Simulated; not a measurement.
An ordered 4-atom cell of SnGeTe2 on the rocksalt lattice (P4/mmm) was put through the program (plane waves). It starts from a guessed cell.

Structure:
```cif
data_structure
_symmetry_space_group_name_H-M 'P 1'
_symmetry_Int_Tables_number 1
_cell_length_a 4.0322
_cell_length_b 4.0322
_cell_length_c 5.7024
_cell_angle_alpha 90.000
_cell_angle_beta 90.000
_cell_angle_gamma 90.000
_cell_volume 92.71
loop_
_atom_site_label
_atom_site_type_symbol
_atom_site_fract_x
_atom_site_fract_y
_atom_site_fract_z
_atom_site_occupancy
Ge1 Ge 0.00000 0.00000 0.00000 1
Te1 Te 0.00000 0.00000 0.50000 1
Sn1 Sn 0.50000 0.50000 0.50000 1
Te2 Te 0.50000 0.50000 0.00000 1
```

The output, standing remarks left out:
```
Pseudopotential: Ge, paw, valence charge 14, recommended cutoff 420 eV (normal)
Pseudopotential: Te, paw, valence charge 16, recommended cutoff 420 eV (normal)
Pseudopotential: Sn, paw, valence charge 14, recommended cutoff 420 eV (normal)
Functional definition: PBE
Crystal: 4 atoms, lattice volume = 92.711 Å³
Basis set: ecut = 420 eV, 1827 PW (Γ)
Bands: 36, of which v1, the nominal top of the filled ones, is band 30 counted from 1 (29 counted from 0)
Symmetry: 16 space group operations
Space group: P4/mmm (ITA 123)
k-points: 30 of 144
preconditioner: auto → Resta (q_TF=auto, 2.537 Å⁻¹)  ε∞=4.4  [σ=0.020 eV  ℏωp=17.2 eV]
relax step 1: F+E_penalty+E_count = -24278.28982120 eV  P = +20.585 GPa  Ω = 92.711 Å³
relax step 2: F+E_penalty+E_count = -24279.41966235 eV  P = +7.311 GPa  Ω = 106.433 Å³
relax step 3: F+E_penalty+E_count = -24279.67765719 eV  P = +1.832 GPa  Ω = 115.875 Å³
relax step 4: F+E_penalty+E_count = -24279.69850727 eV  P = -0.435 GPa  Ω = 121.144 Å³
relax step 5: F+E_penalty+E_count = -24279.70021075 eV  P = -0.020 GPa  Ω = 120.100 Å³
relax step 6: F+E_penalty+E_count = -24279.71240106 eV  P = +0.162 GPa  Ω = 120.100 Å³  (SCF on a basis re-selected at this cell)
relax step 7: F+E_penalty+E_count = -24279.71255135 eV  P = +0.015 GPa  Ω = 120.493 Å³
relax step 8: F+E_penalty+E_count = -24279.71262465 eV  P = +0.014 GPa  Ω = 120.493 Å³  (SCF on a basis re-selected at this cell)
SCF converged after 7 iterations
Free energy (F): -24279.712625 eV
Internal energy: -24279.711717 eV  (E = F + TS)
E sigma→0 (E₀):  -24279.712171 eV
Entropy (-TS):   -0.000907 eV (-0.227 meV/atom)
Fermi energy:    9.131524 eV
--- Stress (GPa, compression-positive) ---
        0.012260       0.000000       0.000000
        0.000000       0.012260       0.000000
        0.000000       0.000000       0.018567
  P = ⅓ Tr σ = 0.0144 GPa (0.144 kbar)
--- Relaxed structure (6 steps of the walk, 6 accepted, 2 SCFs on fresh bases) ---
  F+E_penalty+E_count = -24279.71262465 eV
  cell:  # Å, volume = 120.4930 Å³
    - [4.396737, 0.000000, 0.000000]
    - [0.000000, 4.396737, 0.000000]
    - [0.000000, 0.000000, 6.233057]
  atoms:
    - { symbol: Ge, position: [0.000000, 0.000000, 0.000000] }
    - { symbol: Te, position: [0.000000, 0.000000, 0.500000] }
    - { symbol: Sn, position: [0.500000, 0.500000, 0.500000] }
    - { symbol: Te, position: [0.500000, 0.500000, 0.000000] }
```

Q: What input produced it? Give the YAML.

A:
```yaml
crystal:
  # lattice and atoms as above
kpoints:
  mp_grid: { grid: [6, 6, 4] }
hamiltonian:
  xc: pbe
scf:
  occupations: { method: fermi_dirac, width: 0.02 }
relax:
  f_tol: 0.005
  cell: {}
```
The relax steps with a changing cell volume need the relax block with cell. Keys that aren't typed take their defaults; thresholds and the kind of smearing can't be read off these lines.

Run as `dft run input.yaml --threads 2 --pin off --max-ram 2211MiB --backend cpu --events-out ev --progress --plain --runs-dir out`.

The calculation is spin-unpolarised, and the structure need not be a phase that has been made.

Wall time of the runs with 4 atoms in the input: PBE band structure, 9 s; PBE relaxation, 29 s. They ran on 2 threads (processor not recorded). This isn't a like-for-like benchmark. The program was a development build.
